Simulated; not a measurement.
# TaO2: the effect of strain

The system is TaO2.

```xyz
3
Lattice="1.4877 0.8589 4.6785 -1.4877 0.8589 4.6785 0.0000 -1.7178 4.6785" Properties=species:S:1:pos:R:3 pbc="T T T"
Ta    0.0000    0.0000    7.0177
O     0.0000    0.0000   10.5812
O     0.0000    0.0000    3.4543
```

The cell was built by a generator and needn't be a form met in nature.

The cell isn't the ideal one: strained by -2 %.

Alike in all runs:

- Program: an electronic-structure code
- Task: single point
- Functional: PBE
- Potentials or basis: built-in PAW
- Cutoff: 420 eV (not typed: the program's choice for these potentials)
- k mesh: 10 × 10 × 10
- Occupations: fermi-dirac, width 0.05 eV
- Spin: no spin polarisation

| strain | pressure (GPa) | largest force (eV/Å) |
| --- | --- | --- |
| -0.02 | 15.1 | 0.68 |
| -0.01 | 8.9 | 0.32 |
| 0.01 | ? | ? |

Problem. What does the run with strain 0.01 give?

Solution. Pressure -1.8 GPa; largest force 0.33 eV/Å.

Caveats: an odd number of electrons without spin polarisation forces a metal; a magnetic or distorted state may lie lower.

Timing: 3 timed runs behind this (PBE single point; inputs of 3 atoms) needed 1.1 to 1.9 s of wall time each, on 2 threads of Intel Xeon 6975P-C (Granite Rapids). The hosts were shared with other jobs. The program was a development build.
